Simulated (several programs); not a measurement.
## What each method gives for CaCl2 (3R-MoS2 type)

CaCl2, 3R-MoS2 type, relaxed with r2SCAN+rVV10 in the unnamed code, was computed with several methods. The symmetry is R3m (No. 160, trigonal); conventional cell a = 3.884 Å, c = 18.645 Å, 27.06 Å³ an atom. Around Ca lie 6 Cl at 2.76 Å; around Cl lie 3 Ca at 2.76 Å. Note: simulated data, non-magnetic, for a generated structure that need not be the stable one.

```
CELL_PARAMETERS angstrom
1.94189 1.12115 6.21490
-1.94189 1.12115 6.21490
0.00000 -2.24230 6.21490
ATOMIC_POSITIONS crystal
Ca 0.00005 0.00005 0.00005
Cl 0.41975 0.41975 0.41975
Cl 0.24687 0.24687 0.24687
```

Gaps and times are for a single point on this cell; volume and bulk modulus come from each method's own relaxation or energy curve at fixed shape, which is too stiff where a cell has free coordinates or axes. Times are rough, from shared hosts (Arm Neoverse N1; Arm Neoverse V1), and each method has its own mesh and cell size. A double dagger marks a value from a curve with shape and coordinates held. PM6 (MOPAC), PM7 (MOPAC), GFN1-xTB (tblite), GFN2-xTB (tblite) treat a cluster of cells at its zone centre, which samples few k points: where these miss a band edge, the gap comes out too large for that reason alone. Gaps from k meshes are read at a limited set of points (mesh, symmetry points, PBE's band edges), so each method's own least gap may be somewhat smaller. xTB and the PM methods were fitted mostly to molecules, and can miss a solid's gap by electronvolts. Minimal bases can be far off for gaps. Times of the plane-wave ladder aren't listed, since it ran on unlike processors and cards. Curves at held shape can't give the bulk modulus of a layered or molecular crystal, so none is listed. GLLB-SC's gap includes the derivative discontinuity. G0W0 is at finite bands, cutoff and mesh. d marks a direct gap, i an indirect one (no mark: not told apart), a dash a value that wasn't computed or didn't pass its checks.

| method | kind | gap (eV) | own volume (Å³/atom) | bulk modulus (GPa) | atoms computed | processor time |
| --- | --- | --- | --- | --- | --- | --- |
| PBE-D3(BJ) | semilocal | – | 27.12 | – | 3 | – |
| r2SCAN+rVV10 | semilocal | – | 27.06 | – | 3 | – |
| PBE-D4 | semilocal | – | 27.34 | – | 3 | – |
| light PBE (260 eV and a coarse mesh) | light plane-wave | 4.35 i | 28.06‡ | – | 3 | 1.7 s |
| GFN1-xTB (tblite) | tight binding | 2.33 | – | – | cluster | – |
| PM7 (MOPAC) | semi-empirical | 6.08 | – | – | cluster | – |
| PBE | semilocal | 4.32 i | – | – | 3 | – |
| GFN2-xTB (tblite) | tight binding | 3.24 | – | – | cluster | – |
| PM6 (MOPAC) | semi-empirical | 8.61 | – | – | cluster | – |
| PBE/SZV (CP2K) | small basis | 2.70 d | – | – | 3 | – |
| LDA | semilocal | 4.05 i | – | – | 3 | – |
| PBE/single zeta (GPAW) | small basis | 4.24 i | – | – | 3 | – |
| PBE/DZVP (CP2K) | small basis | 4.19 i | 28.46‡ | – | 3 | – |
| r2SCAN | semilocal | 4.77 i | – | – | 3 | – |
| GLLB-SC (GPAW) | model potential | 7.80 | – | – | 3 | – |
| LC-ωPBE | hybrid | 11.13 i | – | – | 3 | – |
| G0W0@LDA (140 eV screening cutoff) | many-body | 6.91 | – | – | 3 | – |
| G0W0@r2SCAN (140 eV screening cutoff) | many-body | 7.41 | – | – | 3 | – |
| HSE06 | hybrid | 5.72 i | – | – | 3 | – |
| PBE0 | hybrid | 6.47 i | – | – | 3 | – |
| DDH-PBE0 | hybrid | 7.34 i | – | – | 3 | – |
| G0W0@HSE06 (140 eV screening cutoff) | many-body | 7.62 | – | – | 3 | – |
| G0W0@PBE (210 eV screening cutoff) | many-body | 7.17 | – | – | 3 | – |

Against HSE06 (5.72 eV) and with closed or daggered gaps left aside, the nearest gap at the points sampled is that of PM7 (MOPAC) (+0.36 eV) and the farthest that of LC-ωPBE (+5.41 eV). HSE06 is only a yardstick of convenience: for gaps this wide it usually falls short of measured ones, so a larger value can be the better one.
